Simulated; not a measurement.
# SiC (Fm-3m): a series of runs

Runs on SiC. Level: PBE. Tasks: single point.

Everything below comes from runs of the program. Logs are shortened: lines on timing, memory, paths and dates and some standing lists are left out, and cuts for length are marked.

### 1 The structure

It takes space group Fm-3m (No. 225, cubic). The conventional cell has a = 4.835 Å, b = 4.835 Å, c = 4.835 Å, α = 90.00°, β = 90.00°, γ = 90.00°. Around Si (site symmetry m-3m) lie 6 C at 2.42 Å. Around C (site symmetry m-3m) lie 6 Si at 2.42 Å.

The cell was built by a generator and needn't be a form met in nature.

### 2 Single point, PBE

Input file input.yaml:

```yaml
crystal:
  lattice:
    - [0.0, 2.41751191, 2.41751191]
    - [2.41751191, 0.0, 2.41751191]
    - [2.41751191, 2.41751191, 0.0]
  atoms:
    - { symbol: Si, position: [0.0, 0.0, 0.0] }
    - { symbol: C, position: [0.5, 0.5, 0.5] }
hamiltonian:
  xc: pbe
  pseudopotentials: { kind: paw }
kpoints:
  mp_grid: { grid: [10, 10, 10] }
scf:
  occupations: { method: gaussian, width: 0.02 }
output:
  forces: true
  stress: true
  eigenvalues: true
  write_density: true
  write_potential: true
  elf: true
  volumetric_format: npy
```

Potentials or basis: built-in PAW.

The run is started by

```bash
$ dft run input.yaml --threads 2 --pin off --max-ram 5632MiB --backend cpu --events-out ev --progress --plain --runs-dir out
```

The program printed:

```text
Warning: RAYON_NUM_THREADS=2 ignored (pool sized by the plan → 2); use --threads N
Engine: dft, aarch64-unknown-linux-gnu
Pseudopotentials: kind: paw
Pseudopotential: Si, paw, valence charge 4, recommended cutoff 420 eV (normal), Si.paw
Pseudopotential: C, paw, valence charge 4, recommended cutoff 420 eV (normal), C.paw
Functional definition: PBE
  parameter kappa = 0.804
  parameter beta = 0.06672455060314922
  exchange = pbe_x(kappa = kappa, mu = beta*pi^2/3)
  correlation = pbe_c(beta = beta)
Crystal: 2 atoms, lattice volume = 28.258 Å³
Basis set: ecut = 420 eV, 537 PW (Γ), exchange–correlation on 48×48×48 points (8 copies of the dense FFT grid, shifted against one another)
Bands: 8, of which v1, the nominal top of the filled ones, is band 4 counted from 1 (3 counted from 0)
Symmetry: 48 space group operations
Space group: Fm-3m (ITA 225), of the structure as read, at distance tolerance 3.0e-5 Å
k-points: 47 of 1000
Non-local potential: Si, projectors of the file, l = 0: 2, l = 1: 2, l = 2: 2
Non-local potential: C, projectors of the file, l = 0: 2, l = 1: 2, l = 2: 1
PAW form: soft (Blöchl's): semilocal exchange-correlation on the pseudo side does not see the compensation charge
PAW one-centre angular grid: Si, 110 points (default); XC on 64 Gauss nodes
PAW one-centre angular grid: C, 110 points (default); XC on 64 Gauss nodes
Initial density: superposition of atomic densities (neutral atoms: chi_scale 0, normalization atom), corrected by the library's trained network
Initial wavefunctions: pseudopotential atomic-orbital guess
Functional: x = pbe(κ = 0.804, μ = 0.2195149727645171), c = pbe(β = 0.06672455060314922)
SCF iter   1: F=—  HF=-883.419709 eV  |F-HF|=—  |Δ(HF+E_count)|=         —  Δρ=2.00e-3  dr2=9.12e-4  ethr=1.77e-3  ⟨swp⟩=6.1  Hψ=2989  notcnv=0
preconditioner: auto → none  [insulator: Δε(μ)=0.067 eV  Ē_g=10.003 eV  σ=0.020 eV  W_gap=0.57  n_scr=0 (ndim 8)  ℏωp=19.8 eV  f_vac=0.000  D(μ)=1.83/eV (n_scr^D=14)  ε∞_Penn≈4.9]
SCF iter   2: F=—  HF=-883.419199 eV  |F-HF|=—  |Δ(HF+E_count)|=   5.10e-4  Δρ=1.00e-3  dr2=2.54e-4  ethr=1.14e-5  ⟨swp⟩=1.9  Hψ=930  notcnv=0  defer=4
SCF iter   3: F=—  HF=-883.419260 eV  |F-HF|=—  |Δ(HF+E_count)|=   6.02e-5  Δρ=2.18e-4  dr2=2.18e-5  ethr=3.17e-6  ⟨swp⟩=2.2  Hψ=518  notcnv=0  defer=4
SCF iter   4: F=—  HF=-883.419259 eV  |F-HF|=—  |Δ(HF+E_count)|=   1.11e-6  Δρ=8.89e-5  dr2=3.05e-6  ethr=2.73e-7  ⟨swp⟩=1.1  Hψ=377  notcnv=0  defer=4
iter 5 did not close the SCF: its close was put off for the readings that it lacked (scf_convergence_deferred on its scf_iter line)
SCF iter   5: F=-883.419258 eV  HF=-883.419258 eV  |F-HF|=9.60e-10  |Δ(HF+E_count)|=   6.11e-7  Δρ=3.59e-6  dr2=2.92e-9  ethr=3.82e-8  ⟨swp⟩=2.1  Hψ=491  notcnv=0  defer=4
SCF iter   6: F=-883.419258 eV  HF=-883.419258 eV  |F-HF|=1.20e-9  |Δ(HF+E_count)|=  6.33e-10  Δρ=2.08e-6  dr2=1.81e-9  ethr=3.65e-11  ⟨swp⟩=4.9  Hψ=1774  notcnv=0
SCF 1 converged in 6 iterations: F = -883.419258 eV  dr2 = 1.81e-9
SCF converged after 6 iterations
Free energy (F): -883.419258 eV
Harris-Foulkes:  -883.419258 eV  (|F-HF|=1.20e-9)
Internal energy: -883.418896 eV  (E = F + TS)
E sigma→0 (E₀):  -883.419077 eV
Entropy (-TS):   -0.000362 eV (-0.181 meV/atom)
Fermi energy:    6.471274 eV
--- Per-component energies (eV) ---
  E_band       = 11.416423
  E_kinetic    = 113.558763
  E_local      = -91.402134  (includes V_loc(G=0)·N_el)
  E_nonlocal   = 49.875698
  E_hartree    = 22.954864
  E_xc         = -98.454373
  E_vxc        = -100.040685  (∫ρ·V_xc dr)
  E_paw        = -609.550885  (= ΣΔE_a)
  E_vpaw       = -6.484738  (= ΣTr[D̂ρ^β])
  E_aug_tail   = 0.000009  (compensation charges beyond the density's cutoff)
  E_ewald      = -270.400838
  E_smearing   = -0.000362  (= −TS)
  E_closure    = -0.000000  (closes the sum)
  Σ components = -883.419258   (vs F -883.419258, Δ=0.00e0)
--- Forces (eV/Å), atoms counted from 1 ---
  atom   1  Si    -0.00000000     0.00000000    -0.00000000
  atom   2  C      0.00000000    -0.00000000    -0.00000000
  max |Σ_I F_I| component: 3.71e-30 eV/Å
--- Stress (GPa, compression-positive) ---
      -38.394154      -0.000000      -0.000000
       -0.000000     -38.394154      -0.000000
        0.000000      -0.000000     -38.394154
  P = ⅓ Tr σ = -38.3942 GPa (-383.942 kbar)
--- Band table (eV; the first three rows and the last of 47) ---
  k-point 0: bands = ["-6.6816", "6.5970", "6.5970", "6.5970", "6.7350", "14.0619", "14.0619", "14.0619"]
  k-point 1: bands = ["-6.5188", "4.9700", "6.5675", "6.5675", "8.0061", "13.3496", "13.3496", "13.4545"]
  k-point 2: bands = ["-6.0351", "3.0743", "6.5083", "6.5083", "8.8725", "12.1180", "12.1180", "12.5279"]
  k-point 46: bands = ["-2.4557", "0.7331", "1.6577", "2.5719", "8.0473", "11.5336", "13.6518", "14.8808"]
```

Run time: 0.54 s. Hardware: 2 threads of Arm Neoverse V2, shared host; peak memory 0.27 GiB.

Results:

* Free energy: -883.4193 eV
* Pressure: -38.4 GPa
* Band gap on the k mesh: none (metal or under the smearing width)

Caveat: the pressure on the cell as given is tens of GPa.

### 3 Single point, PBE

Changes to input.yaml since step 2:

```diff
@@ -14,3 +14,3 @@
 scf:
-  occupations: { method: gaussian, width: 0.02 }
+  occupations: { method: gaussian, width: 0.021 }
 output:
```

Potentials or basis: built-in PAW.

The run is started by

```bash
$ dft run input.yaml --threads 2 --pin off --max-ram 5632MiB --backend cpu --events-out ev --progress --plain --runs-dir out
```

Run time: 0.54 s. Hardware: 2 threads of Arm Neoverse V2, shared host; peak memory 0.27 GiB.

Results (log left out):

- Free energy: -883.4193 eV
- Pressure: -38.4 GPa
- Band gap on the k mesh: none (metal or under the smearing width)

Levels at points of the mesh, in eV from the Fermi level:
```csv
k point,band 2,band 3,band 4,band 5,band 6,band 7
"(0.00, 0.00, 0.00)",0.13,0.13,0.13,0.26,7.59,7.59
"(0.00, 0.00, -0.50)",-8.07,0.02,0.02,3.06,3.54,3.54
"(0.00, -0.50, -0.50)",-5.61,-3.44,-2.37,-2.37,4.50,8.73
```

Caveat: the pressure on the cell as given is tens of GPa.
